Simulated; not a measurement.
The calculation used DFT PBE, scalar-relativistic, plane waves, PAW. Cutoff 420 eV, Γ-centred meshes of about 0.25 Å⁻¹ or finer for metals and 0.3 Å⁻¹ for insulators (2π included), Gaussian smearing. No spin polarisation.

Temperature and zero-point effects are left out.

Two forms of SbAu₃S₃ were relaxed alike.

A.

```
CELL_PARAMETERS angstrom
5.10106 0.00000 0.00000
0.00000 5.10106 0.00000
0.00000 0.00000 5.59185
ATOMIC_POSITIONS crystal
Sb 0.00000 0.00000 0.08913
S 0.50000 0.00000 0.31373
S 0.00000 0.50000 0.31373
S 0.50000 0.50000 0.80454
Au 0.50000 0.50000 0.30669
Au 0.50000 0.00000 0.78658
Au 0.00000 0.50000 0.78658
```

B.

```
CELL_PARAMETERS angstrom
5.43751 0.00000 0.00000
0.00000 3.60895 4.13669
0.00000 -3.60895 4.13669
ATOMIC_POSITIONS crystal
Sb 0.00000 0.87052 0.87052
S 0.50000 0.90630 0.42515
S 0.50000 0.42515 0.90630
S 0.50000 0.79745 0.79745
Au 0.00000 0.41637 0.41637
Au 0.00000 0.92266 0.36264
Au 0.00000 0.36264 0.92266
```

Question: Which would you expect to be lower, and how large is the difference?

Answer: A is lower, by 13 meV/atom. A has space group P4mm (No. 99), 20.8 Å³/atom and no gap on its mesh; B has space group Amm2 (No. 38), 23.2 Å³/atom and no gap. Counting S or Sb atoms around Au (for each partner element, those within 1.25 times its shortest distance or 1.15 times the sum of covalent radii, where it is the nearest in units of that sum or under 1.3; a plus sign parts groups by distance over the sum of covalent radii; the shortest distance is added where it exceeds 1.18 times the sum of covalent radii; a slash parts the counts of unlike sites), A has Au 6 and B has Au 2+2/3+1 from 3.6 Å. B holds S–S units of three or more atoms (shortest 2.05 Å); in A the shortest S–S distance is 3.61 Å. The denser one is the lower, and pressure would at first widen the difference. Even the lower one lies +0.16 eV/atom against the reference forms of the elements (uncorrected), so neither is stable at this level. In A, Sb is surrounded by 4 S at 2.84 Å and 4 Au at 3.06 Å; S on a site of symmetry 2mm has 3 Au at 2.55–2.64 Å, 2 Sb at 2.84 Å and 1 Au at 2.95 Å; Au on a site of symmetry 4mm has 4 S at 2.55 Å and 2 S at 2.78–2.81 Å; 2 more sites not described. In B, around Sb lie 4 Au at 2.76 Å and 2 S at 2.79 Å; around S on a site of symmetry m lie 1 S at 2.05 Å and 2 Au at 2.74 Å; Au on a site of symmetry mm2 has 4 Au at 2.75–2.77 Å; 2 more sites not described. Both come from trial cells of a structure search.

For metals, differences of a few meV/atom aren't resolved. These runs have no spin–orbit coupling, which can matter for Au and Sb. Trial moments fell under 0.15 μB along the way in P4mm and Amm2; another start might hold them. With atoms moved at random, A ended within 5 meV/atom of its own energy, in a cell of lower symmetry. With atoms moved at random, B (by 15 meV/atom) fell into a lower structure.

Wall time of the runs, where recorded: PBE single point (4 runs, 7 atoms), 49 to 71 s each on one thread; PBE phonon run, 4.5 min on 3 threads; PBE cell relaxation (2 runs, 7 atoms), 3.7 to 7.6 min each on one thread. They ran on Arm Neoverse V1. Launch command of the longest: `dft run input.yaml --threads 1 --pin off --max-ram 2560MiB --backend cpu --events-out ev --progress --plain --runs-dir out`. Each time covers all that its run computed. The hosts were shared, so the times are rough. The program was a development build.
